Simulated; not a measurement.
Computed with DFT PBE, scalar-relativistic, plane waves, PAW, and for the lanthanide a 4f-in-core norm-conserving potential. Settings: cutoff 770 eV, Γ-centred meshes spaced at most about 0.3 Å⁻¹, and about 0.25 Å⁻¹ or finer for metals (2π included), Gaussian smearing. No spin polarisation.

Each guess is relaxed in cell and atoms at zero pressure, on a coarse mesh first where it starts far from rest and then on a converged one. The steps can't lower the symmetry of the start, but it can rise. Energies are static (0 K, no zero-point motion).

Two unrelaxed guesses for Er4Cl:

A.

```
Er Cl
1.0
     5.48724    0.00000    0.00000
     0.00000    5.48724    0.00000
     0.00000    0.00000    4.85157
Er Cl
4 1
Direct
  0.78976 0.50000 0.00000
  0.21024 0.50000 0.00000
  0.50000 0.21024 0.00000
  0.50000 0.78976 0.00000
  0.00000 0.00000 0.00000
```

B.

```
Er Cl
1.0
     4.98778    0.00000    0.00000
     0.00000    4.98778    0.00000
     0.00000    0.00000    4.98778
Er Cl
4 1
Direct
  0.50000 0.00000 0.00000
  0.00000 0.50000 0.00000
  0.00000 0.00000 0.50000
  0.50000 0.50000 0.50000
  0.00000 0.00000 0.00000
```

**Question.** Where do they end, and which end is lower?

**Answer.** B ends lower, by 1.23 eV/atom. A: P4/mmm at 29.2 Å³/atom → P4/mmm at 36.9 Å³/atom; B: Pm-3m at 24.8 Å³/atom → Pm-3m at 28.0 Å³/atom. Counting Er atoms around Cl (those within 1.25 times the shortest such distance or 1.15 times the sum of covalent radii, 1.27 where that leaves under three; the shortest distance is added where it exceeds 1.18 times the sum of covalent radii), the end of A has Cl 8 from 4.1 Å and the end of B has Cl 6. End of A. Conventional cell: a = 7.627 Å, c = 3.167 Å. Er is surrounded by 5 Er at 3.13–3.18 Å; around Cl lie 2 Cl at 3.17 Å (long against the sum of covalent radii). End of B. Conventional cell: a = 5.191 Å. Around Er on a site of symmetry m-3m lie 12 Er at 3.67 Å; around Er on a site of symmetry 4/mmm lie 2 Cl at 2.60 Å and 12 Er at 3.67 Å; around Cl lie 6 Er at 2.60 Å.

Ends held by symmetry can be saddle points.

The lanthanide is trivalent by construction, without f bands, f moments or other valences.
